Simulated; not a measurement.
# LaS (rocksalt): zero-pressure volume and bulk modulus with PBE + D3(BJ)

One table from this session's results is given with a row withheld; the runs are named, their logs left out.

Computed with an electronic-structure code (DFT PBE + D3(BJ), scalar-relativistic, plane waves, PAW, unless a step's input says otherwise).

1 further run of the same task is left out (it didn't finish).

### Starting point

The structure is cubic, space group Fm-3m (No. 225). The conventional cell has a = 5.842 Å, b = 5.842 Å, c = 5.842 Å, α = 90.00°, β = 90.00°, γ = 90.00°. La (site symmetry m-3m) has 6 S at 2.92 Å as nearest neighbours. S (site symmetry m-3m) is surrounded by 6 La at 2.92 Å.

As a file:

```cif
data_structure
_symmetry_space_group_name_H-M 'P 1'
_symmetry_Int_Tables_number 1
_cell_length_a 4.1309
_cell_length_b 4.1309
_cell_length_c 4.1309
_cell_angle_alpha 60.000
_cell_angle_beta 60.000
_cell_angle_gamma 60.000
_cell_volume 49.85
loop_
_atom_site_label
_atom_site_type_symbol
_atom_site_fract_x
_atom_site_fract_y
_atom_site_fract_z
_atom_site_occupancy
La1 La 0.50000 0.50000 0.50000 1
S1 S 0.00000 0.00000 0.00000 1
```

At PBE, an earlier run found 1.78 GPa for this cell of 24.923 Å³/atom (8×8×8 mesh), metallic.

The first run:

input.yaml reads:

```yaml
crystal:
  lattice:
    - [0.0, 2.9210009391, 2.9210009391]
    - [2.9210009391, 0.0, 2.9210009391]
    - [2.9210009391, 2.9210009391, 0.0]
  atoms:
    - { symbol: La, position: [0.5, 0.5, 0.5] }
    - { symbol: S, position: [0.0, 0.0, 0.0] }
basis:
  ecutwfc: 420
  ecutrho_ratio: 4
kpoints:
  mp_grid: { grid: [8, 8, 8] }
hamiltonian:
  xc: pbe
  dispersion: d3bj
scf:
  occupations: { method: gaussian, width: 0.05 }
output:
  forces: true
  stress: true
  eigenvalues: true
```

Started as:

```bash
$ dft run input.yaml --threads 4 --pin off --max-ram 6144MiB --backend cpu --events-out ev --progress --plain --runs-dir out
```

Among the steps run: At the given cell; Stepping to 24.756 Å³/atom; Stepping to 24.629 Å³/atom; Volume × 0.98 of the new zero; Volume × 1.02 of the new zero; Volume × 0.96 of the new zero; Volume × 1.04 of the new zero.

One of the session's tables, all rows but one given; the rest of the session is left out.

| volume (Å³/atom) | energy (meV/atom) | pressure (GPa) |
| --- | --- | --- |
| 23.644 | 11.47 | 3.88 |
| 24.136 | 2.75 | 1.83 |
| 24.629 | 0.00 | 0.00 |
| 25.122 | ? | ? |
| 25.614 | 9.94 | -3.11 |

Q: Estimate the row for volume (Å³/atom) = 25.122 from the others.

Worked estimate for «energy (meV/atom)». A straight line through the neighbours (24.629, 0.00) and (25.614, 9.94) gives 0.00 + (9.94 − 0.00) × (25.122 − 24.629) / (25.614 − 24.629) = 4.98; a parabola fitted to 3 rows on both sides gives 2.40.

The run gave: energy (meV/atom): 2.58; pressure (GPa): -1.64. In «energy (meV/atom)» the line misses by +2.40 and the parabola by -0.18.

volume (Å³/atom), energy (meV/atom) and a bar:
```
    23.64       11.5 ##############################
    24.14        2.8 #######
    24.63        0.0 
    25.12        2.6 #######
    25.61        9.9 ##########################
```

Timing: 8 of the runs behind this (inputs of 2 atoms) needed 0.4 to 0.87 s of wall time each (median 0.4 s), on 4 threads of Arm Neoverse V2. For example: PBE single point, 0.87 s. The hosts were shared, so the times are rough. The program was a development build.
